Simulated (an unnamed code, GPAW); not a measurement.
# A Ga chain with two Fe atoms in line: relaxation, then transmission at several levels

How well does a Ga chain with two Fe atoms in line conduct once its atoms have relaxed, and how much do cheaper levels lose?

Calculated with GPAW 26.7.0 and the unnamed code; unnamed-code plane waves; relaxation of the junction with the lead ends held, in the first sound run; inputs show where later runs differ.

**1. Set-up**

The cell holds 14 atoms: 12 Ga and 2 Fe. Cell: a = 9.000 Å, b = 9.000 Å, c = 35.116 Å, α = 90.0°, β = 90.0°, γ = 90.0°. Regions: left lead, 6 atoms (6 Ga); channel, 2 atoms (2 Fe); right lead, 6 atoms (6 Ga). Vacuum lies along a and b. The structure is stacked along c, and the current runs across the ab planes.

**2. Relaxing the atoms**

Transmission follows bond lengths closely, so the atoms between the held lead ends are relaxed first, from a slightly shaken start that lets symmetry break.

input.yaml reads:

```yaml
crystal:
  lattice:
    - [9.0, 0.0, 0.0]
    - [0.0, 9.0, 0.0]
    - [0.0, 0.0, 35.1164]
  atoms:
    - { symbol: Ga, position: [0.5, 0.5, 0.036307822] }
    - { symbol: Ga, position: [0.5, 0.5, 0.108923466] }
    - { symbol: Ga, position: [0.5, 0.5, 0.1815391099] }
    - { symbol: Ga, position: [0.5, 0.5, 0.2541547539] }
    - { symbol: Ga, position: [0.5023183992, 0.4967350861, 0.3254261624] }
    - { symbol: Ga, position: [0.4902500981, 0.4988225595, 0.4004518741] }
    - { symbol: Fe, position: [0.5001102421, 0.5017061468, 0.468695457], spin: 3.0 }
    - { symbol: Fe, position: [0.4970595138, 0.5088409557, 0.5314295529], spin: 3.0 }
    - { symbol: Ga, position: [0.5012451769, 0.5091319361, 0.6005163521] }
    - { symbol: Ga, position: [0.5003809817, 0.4982937349, 0.6735153887] }
    - { symbol: Ga, position: [0.5, 0.5, 0.7458452461] }
    - { symbol: Ga, position: [0.5, 0.5, 0.8184608901] }
    - { symbol: Ga, position: [0.5, 0.5, 0.891076534] }
    - { symbol: Ga, position: [0.5, 0.5, 0.963692178] }
magnetization:
  spin_polarized: true
kpoints:
  mp_grid: { grid: [1, 1, 2] }
hamiltonian:
  xc: pbe
scf:
  occupations: { method: fermi_dirac, width: 0.1 }
relax:
  f_tol: 0.03
  max_steps: 80
  constraints: [{ sites: [0, 1, 2, 3, 10, 11, 12, 13] }]
```

Launch:

```console
$ dft run input.yaml --threads 4 --pin off --max-ram 8192MiB --backend cpu --events-out ev --progress --plain --runs-dir out
```

Numbers of over 12 decimals in the logs are rounded to 6 here.

The log of the run:

```text
Engine: dft, aarch64-unknown-linux-gnu
Pseudopotentials: kind: paw
Pseudopotential: Ga, paw, valence charge 13, recommended cutoff 420 eV (normal), Ga.paw
Pseudopotential: Fe, paw, valence charge 16, recommended cutoff 420 eV (normal), Fe.paw
Functional definition: PBE
  parameter kappa = 0.804
  parameter beta = 0.066725
  exchange = pbe_x(kappa = kappa, mu = beta*pi^2/3)
  correlation = pbe_c(beta = beta)
Crystal: 14 atoms, lattice volume = 2844.428 Å³
Basis set: ecut = 420 eV, 55617 PW (Γ), exchange–correlation on 128×128×480 points (8 copies of the dense FFT grid, shifted against one another)
Bands: 117, of which v1, the nominal top of the filled ones, is band 94 counted from 1 (93 counted from 0)
Symmetry: 1 space group operations
Space group: P1 (ITA 1), of the structure as read, at distance tolerance 1.4e-4 Å
Magnetic group: BNS 1.1 (UNI 1), of the structure as read, at distance tolerance 1.4e-4 Å
k-points: 2
Non-local potential: Ga, projectors of the file, l = 0: 2, l = 1: 2, l = 2: 3, l = 3: 1
Non-local potential: Fe, projectors of the file, l = 0: 3, l = 1: 2, l = 2: 3, l = 3: 1
PAW form: soft (Blöchl's): semilocal exchange-correlation on the pseudo side does not see the compensation charge
PAW one-centre angular grid: Ga, 590 points (default); XC on 64 Gauss nodes
PAW one-centre angular grid: Fe, 590 points (default); XC on 64 Gauss nodes
Initial density: superposition of atomic densities (neutral atoms: chi_scale 0, normalization atom)
Starting moments: Σ|m| = 6 μB on 2 of 14 sites
Initial wavefunctions: pseudopotential atomic-orbital guess
Functional: x = pbe(κ = 0.804, μ = 0.219515), c = pbe(β = 0.066725)
SCF iter   1: F=—  HF=-54333.997590 eV  |F-HF|=—  |Δ(HF+E_count)|=         —  Δρ=8.83e-3 (↑8.83e-3 ↓8.73e-3)  dr2=1.53e1  dr2_m=2.70e-1  M=5.614 μB ∫|m|=6.347 μB  β_m=0.30  ethr=3.10e-3  ⟨swp⟩=7.2  Hψ=1792  notcnv=0
Mixer restart at iter 1: flushing history
preconditioner: auto → LDOS  [metal: Δε(μ)=0.037 eV  Ē_g=12.839 eV  σ=0.100 eV  W_gap=0.09  n_scr=262 (ndim 8)  ℏωp=9.1 eV  f_vac=0.724  D(μ)=31.37/eV (n_scr^D=122)]
spin=Collinear: LDOS preconditioning applied to the charge; magnetization (m = ρ↑ − ρ↓) channel mixes plain (no charge-response kernel on spin).
SCF iter   2: F=—  HF=-54334.543786 eV  |F-HF|=—  |Δ(HF+E_count)|=   5.46e-1  Δρ=5.17e-3 (↑5.17e-3 ↓4.93e-3)  dr2=4.61e0  dr2_m=2.21e-1  M=5.772 μB ∫|m|=6.679 μB  β_m=0.51  ethr=3.10e-3  ⟨swp⟩=3.0  Hψ=722  notcnv=0
SCF iter   3: F=—  HF=-54335.461176 eV  |F-HF|=—  |Δ(HF+E_count)|=   9.17e-1  Δρ=1.96e-3 (↑1.39e-3 ↓1.96e-3)  dr2=5.65e-1  dr2_m=4.64e-2  M=5.800 μB ∫|m|=7.273 μB  β_m=0.62  ethr=2.45e-3  ⟨swp⟩=3.0  Hψ=740  notcnv=0
SCF iter   4: F=—  HF=-54335.637074 eV  |F-HF|=—  |Δ(HF+E_count)|=   1.76e-1  Δρ=1.62e-3 (↑1.17e-3 ↓1.62e-3)  dr2=2.29e-1  dr2_m=7.58e-3  M=5.592 μB ∫|m|=7.530 μB  β_m=0.56  ethr=3.00e-4  ⟨swp⟩=2.5  Hψ=698  notcnv=0
SCF iter   5: F=—  HF=-54335.625156 eV  |F-HF|=—  |Δ(HF+E_count)|=         —  Δρ=5.60e-4 (↑4.44e-4 ↓5.60e-4)  dr2=2.05e-2  dr2_m=3.89e-3  M=5.265 μB ∫|m|=7.832 μB  β_m=0.56  ethr=1.22e-4  ⟨swp⟩=2.8  Hψ=622  notcnv=0
SCF iter   6: F=—  HF=-54335.639115 eV  |F-HF|=—  |Δ(HF+E_count)|=   1.40e-2  Δρ=3.62e-4 (↑3.04e-4 ↓3.62e-4)  dr2=7.75e-3  dr2_m=2.02e-3  M=5.130 μB ∫|m|=8.083 μB  β_m=0.78  ethr=1.09e-5  ⟨swp⟩=2.2  Hψ=600  notcnv=0
SCF iter   7: F=—  HF=-54335.657364 eV  |F-HF|=—  |Δ(HF+E_count)|=   1.82e-2  Δρ=2.17e-4 (↑1.99e-4 ↓2.17e-4)  dr2=2.82e-3  dr2_m=9.30e-4  M=4.835 μB ∫|m|=8.684 μB  β_m=0.89  ethr=4.12e-6  ⟨swp⟩=2.8  Hψ=952  notcnv=0
SCF iter   8: F=—  HF=-54335.666042 eV  |F-HF|=—  |Δ(HF+E_count)|=   8.68e-3  Δρ=2.28e-4 (↑1.58e-4 ↓2.28e-4)  dr2=1.66e-3  dr2_m=6.64e-4  M=4.698 μB ∫|m|=9.173 μB  β_m=0.88  ethr=1.50e-6  ⟨swp⟩=2.2  Hψ=899  notcnv=0
SCF iter   9: F=—  HF=-54335.672475 eV  |F-HF|=—  |Δ(HF+E_count)|=   6.43e-3  Δρ=2.55e-4 (↑1.39e-4 ↓2.55e-4)  dr2=2.96e-3  dr2_m=4.95e-4  M=4.572 μB ∫|m|=9.680 μB  β_m=0.88  ethr=8.82e-7  ⟨swp⟩=3.0  Hψ=898  notcnv=0
SCF iter  10: F=—  HF=-54335.675525 eV  |F-HF|=—  |Δ(HF+E_count)|=   3.05e-3  Δρ=3.06e-4 (↑6.94e-5 ↓3.06e-4)  dr2=1.29e-3  dr2_m=7.33e-4  M=4.515 μB ∫|m|=9.927 μB  β_m=0.94  ethr=8.82e-7  ⟨swp⟩=2.0  Hψ=883  notcnv=0
SCF iter  11: F=—  HF=-54335.677703 eV  |F-HF|=—  |Δ(HF+E_count)|=   2.18e-3  Δρ=3.02e-4 (↑3.77e-5 ↓3.02e-4)  dr2=1.84e-3  dr2_m=6.20e-4  M=4.521 μB ∫|m|=9.965 μB  β_m=0.55  ethr=6.86e-7  ⟨swp⟩=2.0  Hψ=853  notcnv=0
SCF iter  12: F=—  HF=-54335.679363 eV  |F-HF|=—  |Δ(HF+E_count)|=   1.66e-3  Δρ=2.13e-4 (↑5.16e-5 ↓2.13e-4)  dr2=7.38e-4  dr2_m=3.62e-4  M=4.535 μB ∫|m|=9.972 μB  β_m=0.72  ethr=6.86e-7  ⟨swp⟩=2.0  Hψ=856  notcnv=0
SCF iter  13: F=—  HF=-54340.415466 eV  |F-HF|=—  |Δ(HF+E_count)|=         —  Δρ=3.63e-2 (↑3.63e-2 ↓3.52e-2)  dr2=2.84e-1  dr2_m=3.31e1  M=-0.440 μB ∫|m|=8.431 μB  β_m=1.00  ethr=3.92e-7  ⟨swp⟩=2.0  Hψ=884  notcnv=0
Mixer restart at iter 13: flushing history
SCF iter  14: F=—  HF=-54335.409348 eV  |F-HF|=—  |Δ(HF+E_count)|=    5.01e0  Δρ=8.04e-3 (↑6.13e-3 ↓8.04e-3)  dr2=3.53e-1  dr2_m=1.27e0  M=-1.021 μB ∫|m|=9.092 μB  β_m=0.98  ethr=2.66e-5  ⟨swp⟩=4.5  Hψ=1697  notcnv=0
SCF iter  15: F=—  HF=-54335.396509 eV  |F-HF|=—  |Δ(HF+E_count)|=   1.28e-2  Δρ=4.30e-3 (↑4.30e-3 ↓9.00e-4)  dr2=5.35e-1  dr2_m=1.04e-1  M=-1.201 μB ∫|m|=9.280 μB  β_m=0.99  ethr=2.66e-5  ⟨swp⟩=3.8  Hψ=1360  notcnv=0
SCF iter  16: F=—  HF=-54335.466138 eV  |F-HF|=—  |Δ(HF+E_count)|=   6.96e-2  Δρ=3.24e-3 (↑2.62e-3 ↓3.24e-3)  dr2=6.36e-1  dr2_m=6.74e-3  M=-1.141 μB ∫|m|=9.102 μB  β_m=0.80  ethr=2.66e-5  ⟨swp⟩=3.8  Hψ=1384  notcnv=0
SCF iter  17: F=—  HF=-54335.366563 eV  |F-HF|=—  |Δ(HF+E_count)|=   9.96e-2  Δρ=4.78e-4 (↑4.78e-4 ↓2.65e-4)  dr2=8.23e-3  dr2_m=2.75e-3  M=-1.242 μB ∫|m|=9.160 μB  β_m=0.90  ethr=2.66e-5  ⟨swp⟩=3.0  Hψ=1066  notcnv=0
SCF iter  18: F=—  HF=-54335.371255 eV  |F-HF|=—  |Δ(HF+E_count)|=         —  Δρ=2.12e-4 (↑2.05e-4 ↓2.12e-4)  dr2=3.15e-3  dr2_m=7.25e-4  M=-1.285 μB ∫|m|=9.087 μB  ethr=4.38e-6  ⟨swp⟩=2.0  Hψ=889  notcnv=0
Mixer restart at iter 18: flushing history
SCF iter  19: F=—  HF=-54335.680762 eV  |F-HF|=—  |Δ(HF+E_count)|=         —  Δρ=1.34e-4 (↑3.96e-5 ↓1.34e-4)  dr2=7.29e-4  dr2_m=1.11e-4  M=4.525 μB ∫|m|=10.047 μB  β_m=0.90  ethr=3.92e-7  ⟨swp⟩=7.2  Hψ=920  notcnv=0
SCF iter  20: F=—  HF=-54335.680938 eV  |F-HF|=—  |Δ(HF+E_count)|=   1.76e-4  Δρ=6.62e-5 (↑6.07e-5 ↓6.62e-5)  dr2=2.50e-4  dr2_m=1.77e-5  M=4.529 μB ∫|m|=10.064 μB  β_m=0.81  ethr=3.88e-7  ⟨swp⟩=2.2  Hψ=954  notcnv=0
[...]
preconditioner: auto → LDOS  [metal: Δε(μ)=0.040 eV  Ē_g=12.789 eV  σ=0.100 eV  W_gap=0.10  n_scr=246 (ndim 8)  ℏωp=9.1 eV  f_vac=0.742  D(μ)=23.89/eV (n_scr^D=92)]
spin=Collinear: LDOS preconditioning applied to the charge; magnetization (m = ρ↑ − ρ↓) channel mixes plain (no charge-response kernel on spin).
SCF iter   2: F=—  HF=-54335.841232 eV  |F-HF|=—  |Δ(HF+E_count)|=   3.88e-3  Δρ=2.44e-4 (↑1.13e-4 ↓2.44e-4)  dr2=1.62e-3  dr2_m=6.05e-4  M=5.265 μB ∫|m|=9.468 μB  β_m=0.53  ethr=5.34e-6  ⟨swp⟩=2.2  Hψ=951  notcnv=0
SCF iter   3: F=—  HF=-54335.842141 eV  |F-HF|=—  |Δ(HF+E_count)|=   9.09e-4  Δρ=1.32e-4 (↑6.81e-5 ↓1.32e-4)  dr2=3.09e-4  dr2_m=1.93e-4  M=5.271 μB ∫|m|=9.461 μB  β_m=0.75  ethr=8.61e-7  ⟨swp⟩=2.0  Hψ=686  notcnv=0
SCF iter   4: F=—  HF=-54335.842677 eV  |F-HF|=—  |Δ(HF+E_count)|=   5.36e-4  Δρ=3.49e-5 (↑2.55e-5 ↓3.49e-5)  dr2=4.83e-5  dr2_m=1.51e-5  M=5.278 μB ∫|m|=9.449 μB  β_m=0.87  ethr=1.64e-7  ⟨swp⟩=2.8  Hψ=888  notcnv=0
SCF iter   5: F=—  HF=-54335.842707 eV  |F-HF|=—  |Δ(HF+E_count)|=   3.00e-5  Δρ=2.49e-5 (↑1.67e-5 ↓2.49e-5)  dr2=3.29e-5  dr2_m=5.36e-6  M=5.280 μB ∫|m|=9.444 μB  β_m=0.94  ethr=2.57e-8  ⟨swp⟩=2.0  Hψ=882  notcnv=0
SCF iter   6: F=—  HF=-54335.842725 eV  |F-HF|=—  |Δ(HF+E_count)|=   1.81e-5  Δρ=1.61e-5 (↑1.61e-5 ↓1.57e-5)  dr2=1.38e-5  dr2_m=2.39e-6  M=5.280 μB ∫|m|=9.438 μB  β_m=0.83  ethr=1.75e-8  ⟨swp⟩=2.0  Hψ=879  notcnv=0
SCF iter   7: F=—  HF=-54335.842728 eV  |F-HF|=—  |Δ(HF+E_count)|=   2.52e-6  Δρ=1.09e-5 (↑4.75e-6 ↓1.09e-5)  dr2=1.39e-6  dr2_m=1.06e-6  M=5.282 μB ∫|m|=9.435 μB  β_m=0.91  ethr=7.33e-9  ⟨swp⟩=2.0  Hψ=875  notcnv=0
SCF iter   8: F=—  HF=-54335.842734 eV  |F-HF|=—  |Δ(HF+E_count)|=   6.11e-6  Δρ=9.48e-6 (↑5.69e-6 ↓9.48e-6)  dr2=1.75e-6  dr2_m=7.36e-7  M=5.282 μB ∫|m|=9.431 μB  β_m=0.96  ethr=7.40e-10  ⟨swp⟩=2.5  Hψ=893  notcnv=0
SCF iter   9: F=—  HF=-54335.842738 eV  |F-HF|=—  |Δ(HF+E_count)|=   4.22e-6  Δρ=8.67e-6 (↑2.08e-6 ↓8.67e-6)  dr2=6.79e-7  dr2_m=5.61e-7  M=5.282 μB ∫|m|=9.427 μB  β_m=0.98  ethr=7.40e-10  ⟨swp⟩=2.5  Hψ=888  notcnv=0
SCF iter  10: F=—  HF=-54335.842741 eV  |F-HF|=—  |Δ(HF+E_count)|=   2.70e-6  Δρ=8.00e-6 (↑2.24e-6 ↓8.00e-6)  dr2=5.45e-7  dr2_m=4.78e-7  M=5.281 μB ∫|m|=9.426 μB  β_m=0.99  ethr=3.61e-10  ⟨swp⟩=2.5  Hψ=888  notcnv=0
SCF iter  11: F=—  HF=-54335.842746 eV  |F-HF|=—  |Δ(HF+E_count)|=   5.56e-6  Δρ=7.13e-6 (↑1.54e-6 ↓7.13e-6)  dr2=3.49e-7  dr2_m=3.78e-7  M=5.280 μB ∫|m|=9.422 μB  β_m=0.99  ethr=2.90e-10  ⟨swp⟩=3.0  Hψ=936  notcnv=0
SCF iter  12: F=—  HF=-54335.842752 eV  |F-HF|=—  |Δ(HF+E_count)|=   5.10e-6  Δρ=6.08e-6 (↑1.43e-6 ↓6.08e-6)  dr2=2.72e-7  dr2_m=2.73e-7  M=5.279 μB ∫|m|=9.418 μB  β_m=0.57  ethr=1.85e-10  ⟨swp⟩=3.2  Hψ=1263  notcnv=0
SCF iter  13: F=—  HF=-54335.842755 eV  |F-HF|=—  |Δ(HF+E_count)|=   3.08e-6  Δρ=5.32e-6 (↑7.96e-7 ↓5.32e-6)  dr2=1.90e-7  dr2_m=2.06e-7  M=5.277 μB ∫|m|=9.416 μB  β_m=0.61  ethr=1.45e-10  ⟨swp⟩=3.5  Hψ=1073  notcnv=0
SCF iter  14: F=—  HF=-54335.842758 eV  |F-HF|=—  |Δ(HF+E_count)|=   3.43e-6  Δρ=4.29e-6 (↑8.12e-7 ↓4.29e-6)  dr2=1.43e-7  dr2_m=1.38e-7  M=5.276 μB ∫|m|=9.413 μB  β_m=0.89  ethr=1.01e-10  ⟨swp⟩=3.2  Hψ=1273  notcnv=0
SCF iter  15: F=—  HF=-54335.842761 eV  |F-HF|=—  |Δ(HF+E_count)|=   2.95e-6  Δρ=3.21e-6 (↑1.12e-6 ↓3.21e-6)  dr2=1.54e-7  dr2_m=8.82e-8  M=5.273 μB ∫|m|=9.410 μB  β_m=1.00  ethr=7.63e-11  ⟨swp⟩=3.5  Hψ=1297  notcnv=0
SCF iter  16: F=—  HF=-54335.842763 eV  |F-HF|=—  |Δ(HF+E_count)|=   1.62e-6  Δρ=1.92e-6 (↑1.12e-6 ↓1.92e-6)  dr2=1.61e-7  dr2_m=4.36e-8  M=5.271 μB ∫|m|=9.410 μB  β_m=1.00  ethr=7.63e-11  ⟨swp⟩=3.5  Hψ=1283  notcnv=0
SCF iter  17: F=—  HF=-54335.842763 eV  |F-HF|=—  |Δ(HF+E_count)|=   3.59e-7  Δρ=1.50e-6 (↑1.50e-6 ↓1.34e-6)  dr2=1.05e-7  dr2_m=2.90e-8  M=5.271 μB ∫|m|=9.412 μB  β_m=1.00  ethr=7.63e-11  ⟨swp⟩=2.0  Hψ=886  notcnv=0
SCF iter  18: F=—  HF=-54335.842763 eV  |F-HF|=—  |Δ(HF+E_count)|=   3.01e-7  Δρ=9.49e-7 (↑8.07e-7 ↓9.49e-7)  dr2=3.68e-8  dr2_m=1.40e-8  M=5.271 μB ∫|m|=9.413 μB  β_m=1.00  ethr=5.61e-11  ⟨swp⟩=3.0  Hψ=938  notcnv=0
SCF iter  19: F=-54335.842763 eV  HF=-54335.842763 eV  |F-HF|=3.95e-8  |Δ(HF+E_count)|=   1.29e-7  Δρ=1.10e-6 (↑6.67e-7 ↓1.10e-6)  dr2=6.37e-8  dr2_m=9.08e-9  M=5.272 μB ∫|m|=9.415 μB  ethr=1.96e-11  ⟨swp⟩=2.0  Hψ=1451  notcnv=0
SCF 10 converged in 19 iterations: F = -54335.842763 eV  dr2 = 6.37e-8
relax step  10: F+E_penalty+E_count = -54335.84276342 eV  Δ(F+E_penalty+E_count) = -2.137e-3 eV  max|allowed force component| = 2.378e-2 eV/Å  Δτ_max = 0.0715 Å  (19 SCF iters, accepted)
SCF converged after 19 iterations
Magnetization: 5.2715 μB (96.6358 up, 91.3642 down)
Absolute magnetization: 9.4182 μB (∫|ρ↑−ρ↓|, with the PAW one-centre terms)
Spin contamination: 2.0891 ħ² per cell (⟨S²⟩ above its minimum at these occupations)
Per-site moments (μB) at R_I (Å): [(-0.062858, 1.051875), (0.025741, 1.051875), (0.071724, 1.051875), (0.00892971, 1.051875), (-0.080432, 1.094585), (-0.081946, 1.057795), (2.744489, 0.886506), (2.747240, 0.886506), (-0.081291, 1.059010), (-0.079966, 1.089229), (0.00675552, 1.051875), (0.070368, 1.051875), (0.026063, 1.051875), (-0.062390, 1.051875)]
Free energy (F): -54335.842763 eV
Harris-Foulkes:  -54335.842763 eV  (|F-HF|=3.95e-8)
Internal energy: -54335.065650 eV  (E = F + TS)
E sigma→0 (E₀):  -54335.454206 eV
Entropy (-TS):   -0.777114 eV (-55.508 meV/atom)
Fermi energy:    -2.478102 eV
--- Per-component energies (eV) ---
  E_band       = -3427.518847
  E_kinetic    = 2048.022670
  E_local      = -59690.086996  (includes V_loc(G=0)·N_el)
  E_nonlocal   = 5503.925090
  E_hartree    = 27558.393800
  E_xc         = -1040.359174
  E_vxc        = -959.695948  (∫ρ·V_xc dr)
  E_paw        = -26547.449170  (= ΣΔE_a)
  E_vpaw       = -5446.467915  (= ΣTr[D̂ρ^β])
  E_aug_tail   = 0.000337  (compensation charges beyond the density's cutoff)
  E_ewald      = -2167.512206
  E_smearing   = -0.777114  (= −TS)
  E_closure    = 0.000000  (closes the sum)
  Σ components = -54335.842763   (vs F -54335.842763, Δ=0.00e0)
--- Forces (eV/Å), atoms counted from 1 ---
  atom   1  Ga     0.00699577    -0.06617514    -0.03032925
  atom   2  Ga    -0.00219206     0.01376277     0.09471246
  atom   3  Ga    -0.00104775     0.10772449    -0.07224593
  atom   4  Ga     0.00582101    -0.10985193     0.29444647
  atom   5  Ga    -0.00104088    -0.00662545    -0.00670732
  atom   6  Ga    -0.00166800     0.00166391     0.00352836
  atom   7  Fe     0.00350494    -0.00448727    -0.02378148
  atom   8  Fe    -0.00380519     0.00882650     0.02369836
  atom   9  Ga     0.00229486    -0.00319407    -0.01008304
  atom  10  Ga    -0.00034567     0.00220119     0.00112219
  atom  11  Ga    -0.03067944     0.10990558    -0.27419949
  atom  12  Ga     0.03187683    -0.10788078     0.06736790
  atom  13  Ga     0.00043704    -0.01049010    -0.09419602
  atom  14  Ga    -0.01015526     0.06455326     0.02660704
  max |Σ_I F_I| component: 6.70e-5 eV/Å
--- Relaxed structure (10 steps of the walk, 10 accepted, 0 SCFs on fresh bases) ---
  F+E_penalty+E_count = -54335.84276342 eV   max|allowed force component| = 2.378e-2 eV/Å
  atoms:
    - { symbol: Ga, position: [0.5, 0.5, 0.036307822] }
    - { symbol: Ga, position: [0.5, 0.5, 0.108923466] }
    - { symbol: Ga, position: [0.5, 0.5, 0.1815391099] }
    - { symbol: Ga, position: [0.5, 0.5, 0.2541547539] }
    - { symbol: Ga, position: [0.499631, 0.589217, 0.326176] }
    - { symbol: Ga, position: [0.508171, 0.491124, 0.398922] }
    - { symbol: Fe, position: [0.521117, 0.461154, 0.471465] }
    - { symbol: Fe, position: [0.490429, 0.533744, 0.529235] }
    - { symbol: Ga, position: [0.499710, 0.506999, 0.601983] }
    - { symbol: Ga, position: [0.527990, 0.412487, 0.674433] }
    - { symbol: Ga, position: [0.5, 0.5, 0.7458452461] }
    - { symbol: Ga, position: [0.5, 0.5, 0.8184608901] }
    - { symbol: Ga, position: [0.5, 0.5, 0.891076534] }
    - { symbol: Ga, position: [0.5, 0.5, 0.963692178] }
```

Run time: 16 min. Hardware: 4 threads of Arm Neoverse N1, shared host; peak memory 5.8 GiB; 63 min of CPU time.

The steps of the relaxation:

```tsv
step	energy less that of the first step (eV)	largest force component (eV/Å)
1	0.0000	0.7197
2	-0.0404	0.5398
3	-0.0796	0.0529
4	-0.0966	0.1398
5	-0.1161	0.1493
6	-0.1440	0.0643
7	-0.1569	0.0464
8	-0.1594	0.0362
9	-0.1596	0.0362
10	-0.1617	0.0238
```

The atoms that moved most (Å):

```tsv
atom	dx	dy	dz	length
Ga5	-0.024	0.832	0.026	0.833
Ga10	0.248	-0.772	0.032	0.812
Fe7	0.189	-0.365	0.097	0.422
Fe8	-0.060	0.224	-0.077	0.244
Ga6	0.161	-0.069	-0.054	0.184
Ga9	-0.014	-0.019	0.051	0.057
```

This step gave:

```yaml
free_energy: -54335.8428 eV
smearing_term_ts: 0.7771 eV
magnetization: 5.272 μB
absolute_magnetization: 9.418 μB
symmetry_operations: 1
```

Site moment by atom:

```tsv
atom	site moment (μB)
Ga1	-0.06
Ga2	0.03
Ga3	0.07
Ga4	0.01
Ga5	-0.08
Ga6	-0.08
Fe7	2.74
Fe8	2.75
Ga9	-0.08
Ga10	-0.08
Ga11	0.01
Ga12	0.07
Ga13	0.03
Ga14	-0.06
```

The relaxation lowered the energy of the cell by 0.162 eV.

(Continued in part 2 of 4.)

[Logs are printed without paths, hosts, clocks, repeated set-up lines and the standing remarks that a program may print on its own settings, such as how far it seeks lower states.]

[Hosts, paths, dates, database ids (printed as entryN), source tags and the programs' standing remarks are cut or masked in the printed files.]
